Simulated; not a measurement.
Theory: DFT PBE, scalar-relativistic, plane waves, PAW. Cutoff 420 eV, Γ-centred meshes of about 0.25 Å⁻¹ or finer for metals and 0.3 Å⁻¹ for insulators (2π included), Gaussian smearing. No spin polarisation.

Temperature and zero-point effects are left out.

Two forms of SiSn7 were relaxed alike.

A.

```
CELL_PARAMETERS angstrom
6.72047 0.00000 0.00000
-3.36024 5.82010 0.00000
0.00000 0.00000 5.38996
ATOMIC_POSITIONS crystal
Si 0.00000 0.00000 0.00000
Sn 0.00413 0.50206 0.00000
Sn 0.49794 0.50206 0.00000
Sn 0.49794 0.99587 0.00000
Sn 0.15813 0.31627 0.50000
Sn 0.15813 0.84187 0.50000
Sn 0.68373 0.84187 0.50000
Sn 0.66667 0.33333 0.50000
```

B.

```
CELL_PARAMETERS angstrom
6.06760 0.00000 0.00000
0.00000 6.06760 0.00000
0.00000 0.00000 6.06760
ATOMIC_POSITIONS crystal
Si 0.00000 0.00000 0.00000
Sn 0.00000 0.50000 0.50000
Sn 0.50000 0.00000 0.50000
Sn 0.50000 0.50000 0.00000
Sn 0.50000 0.00000 0.00000
Sn 0.00000 0.50000 0.00000
Sn 0.00000 0.00000 0.50000
Sn 0.50000 0.50000 0.50000
```

Question: Which would you expect to be lower, and how large is the difference?

Answer: A is lower, by 17 meV/atom. A has Si and Sn ordered on hcp sites, space group P-6m2 (No. 187), 26.4 Å³/atom and no gap on its mesh; B has space group Pm-3m (No. 221), 27.9 Å³/atom and no gap. Counting Sn atoms around Si (those within 1.25 times the shortest such distance or 1.15 times the sum of covalent radii, 1.27 where that leaves under three; the shortest distance is added where it exceeds 1.18 times the sum of covalent radii), A has Si 12 from 3.3 Å and B has Si 6 from 3.0 Å. The denser one is the lower, and pressure would at first widen the difference. Even the lower one lies +0.19 eV/atom against the reference forms of the elements (uncorrected), so neither is stable at this level. Both come from trial cells of a structure search, whose lowest cell (P-43m, 34.4 Å³/atom) lies 128 meV/atom below the lower of the two.

The k mesh leaves some 4 meV/atom of noise in the energy of each metallic cell. Cells relaxed within their symmetry can be saddle points. Some structure types and database cells were kept out of the candidates from the start, so a known form may be missing.

Cost: 3 of the runs behind this (PBE cell relaxation; inputs of 8 atoms) took 89 s to 2.7 min of wall time each, on one thread of Intel Xeon Platinum 8259CL (Skylake/Cascade Lake). Launch command: `dft run input.yaml --threads 1 --pin off --max-ram 2560MiB --backend cpu --events-out ev --progress --plain --runs-dir out`. The hosts were shared with other jobs. The program was a development build.
